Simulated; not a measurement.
Cu Kα1 powder pattern (kinematic, no thermal factors).
| 2θ (°) | relative intensity |
| --- | --- |
| 14.98 | 100 |
| 28.96 | 63 |
| 30.23 | 7 |
| 30.28 | 22 |
| 35.09 | 73 |
| 38.35 | 30 |
| 46.06 | 6 |
| 46.09 | 19 |
| 50.44 | 26 |
| 50.50 | 26 |
| 52.98 | 25 |
| 59.27 | 9 |
| 59.94 | 4 |
| 59.99 | 8 |
| 60.02 | 4 |
| 62.88 | 4 |
| 62.98 | 13 |
| 65.07 | 7 |
| 65.14 | 7 |
| 70.73 | 10 |
| 70.75 | 6 |
| 74.16 | 8 |
| 76.11 | 4 |
| 81.38 | 1 |
| 81.54 | 7 |
| 82.06 | 2 |
| 82.13 | 2 |
| 82.19 | 3 |
| 84.72 | 12 |
| 84.81 | 12 |
| 86.70 | 3 |
| 86.76 | 6 |

The pattern is computed from a structure relaxed with DFT PBE+D3(BJ), scalar-relativistic, plane waves, PAW. No spin polarisation. Its elements are Hf, S.

Problem. Give the structure.

Solution. HfS2.
Space group R-3m:H (No. 166). a = 3.612 Å, b = 3.612 Å, c = 17.722 Å, α = 90.00°, β = 90.00°, γ = 120.00°
```tsv
atom	site	symmetry	x	y	z
Hf	3b	-3m	0.6667	0.3333	0.8333
S	6c	3m	0.0000	0.0000	0.7514
```

A pattern alone doesn't exclude other cells with like lines; this is the one computed.

The cell was found from a structure generator's guess, not taken from experiment.

Wall times with 3 atoms in the input, where recorded: PBE+D3(BJ) cell relaxation, 30 s; PBE+D3(BJ) single point, 78 s. They ran on one thread of AMD EPYC 7R43 (Zen 3). This isn't a like-for-like benchmark. The hosts were shared, and the program was a development build.
